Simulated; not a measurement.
This script drives the Python package of the program (0.2.0).

`prototypes_krb3.py`:
```python
# -*- coding: utf-8 -*-
'''Relaxed energies of KRb3 in several structure types.'''

from dataclasses import dataclass
import warnings

import dft as az
import numpy as np
import pandas as pd
import spglib


@dataclass(frozen=True)
class Settings:
    xc: str = 'lda'
    cutoff_ev: int = 470
    scf_tol: float = 1e-09
    kspacing: float = 0.39
    occupations: str = 'fermi_dirac'
    sigma: float = 0.05


settings = Settings()


def cu3au(A, B, a):
    return (
        az.Lattice.cubic(a)
        .space_group(221)
        .atom(A, (0, 0, 0))
        .atom(B, (0, 0.5, 0.5))
    )


def fe3al(first, second, a):
    return (
        az.Lattice.fcc(a)
        .space_group(225)
        .atom(first, (0, 0, 0))
        .atom(second, (0.5, 0.5, 0.5))
        .atom(second, (0.25, 0.25, 0.25))
        .primitive()
    )


def reo3(A, B, a):
    return (
        az.Lattice.cubic(a)
        .space_group(221)
        .atom(A, (0, 0, 0))
        .atom(B, (0.5, 0, 0))
    )


def ground_state(name, crystal, relax=True):
    calc = (
        crystal.calculation()
        .functional(settings.xc)
        .basis(settings.cutoff_ev)
        .scf(tolerance=settings.scf_tol)
        .kpoints(spacing=settings.kspacing)  # the mesh must be finer for metals
        .occupations(settings.occupations, width=settings.sigma)  # the run then minimises F = E - TS
        .stress()  # positive in compression
        .band_table()
    )
    if relax:
        calc = calc.relax(force_tolerance=0.03, max_steps=40, cell=True)
    return calc.run()

def bulk_modulus(name, outcome, step=0.02):
    # B = -V dP/dV from the pressures of two uniformly scaled cells, atoms held at their fractions
    pressure = []
    for factor in (1 - step, 1.0, 1 + step):
        cell = az.Crystal(lattice=az.Lattice.of(outcome.lattice.cell_ang * factor ** (1 / 3)))
        for site in outcome.report['lattice']['sites']:
            cell = cell.atom(site['symbol'], site['position_frac'])
        pressure.append(np.trace(ground_state(name, cell, relax=False).report['stress_gpa']) / 3)
    slope, bend = (pressure[0] - pressure[2]) / (2 * step), abs(pressure[0] + pressure[2] - 2 * pressure[1])
    # a jump of mesh or basis between the cells shows as a kink: no modulus then
    return float(slope) if bend < 12 * step**2 * abs(slope) + 0.15 and abs(pressure[1]) < 1.5 else float('nan')


def volume_per_atom(outcome):
    return abs(np.linalg.det(outcome.lattice.cell_ang)) / len(outcome.lattice.sites)


def space_group(outcome):
    sites = outcome.report['lattice']['sites']
    kinds = sorted({site['symbol'] for site in sites})
    cell = (outcome.lattice.cell_ang, [site['position_frac'] for site in sites], [kinds.index(site['symbol']) for site in sites])
    return spglib.get_spacegroup(cell, symprec=0.01)


def pressure_gpa(outcome):
    return float(np.trace(outcome.report['stress_gpa']) / 3)


def main():
    # a is a first guess in angstrom
    warnings.simplefilter('ignore', az.DeckWarning)

    phases = {}
    phases['Cu3Au'] = cu3au('K', 'Rb', 7.14)
    phases['Fe3Al'] = fe3al('K', 'Rb', 11.34)
    phases['ReO3'] = reo3('K', 'Rb', 7.79)

    done = {name: ground_state(name, crystal) for name, crystal in phases.items()}

    energy = {name: o.report['energy_sigma0_ev'] / len(o.lattice.sites) for name, o in done.items()}
    lowest = min(energy.values())
    rows = [(name, len(o.lattice.sites), 1000 * (energy[name] - lowest), volume_per_atom(o), space_group(o), pressure_gpa(o), bulk_modulus(name, o)) for name, o in done.items()]
    rows.sort(key=lambda row: row[2])
    print(pd.DataFrame(rows, columns=['phase', 'atoms', 'dE (meV/atom)', 'V (A^3/atom)', 'space group', 'P (GPa)', 'B (GPa)']).round(4).to_string(index=False))
    print('order:', ' < '.join(row[0] for row in rows))


if __name__ == '__main__':
    main()
```

It is started by `python prototypes_krb3.py`. Estimate its wall time and peak memory on 1 thread of Arm Neoverse V1, with other jobs on the host.

It took about 64 s, with a peak of 0.65 GiB, for 12 runs of the engine.

```console
$ python prototypes_krb3.py
phase  atoms  dE (meV/atom)  V (A^3/atom) space group  P (GPa)  B (GPa)
Fe3Al      4         0.0000       74.1196 Fm-3m (225)   0.0326   3.9842
Cu3Au      4        42.6963       75.1387 Pm-3m (221)   0.0174   3.7452
 ReO3      4       325.0433      132.9782 Pm-3m (221)   0.0030   1.8475
order: Fe3Al < Cu3Au < ReO3
```

Notes:
- These settings explore the input space; cutoff and mesh may be short of convergence.
- For the metals among these phases the mesh is modest: differences between phases can be off by up to 40 meV an atom.
- The program warned that this SCF threshold is loose for forces or stresses.
- Pressure is positive in compression.
- The cells are built on prototypes, so most aren't the phase found in nature. Rows bear the name of their start, and a relaxation keeps or raises the symmetry. Differences under about 40 meV an atom lie within the error of mesh and functional.
- The script silences the warnings on its input, which a real study should read.
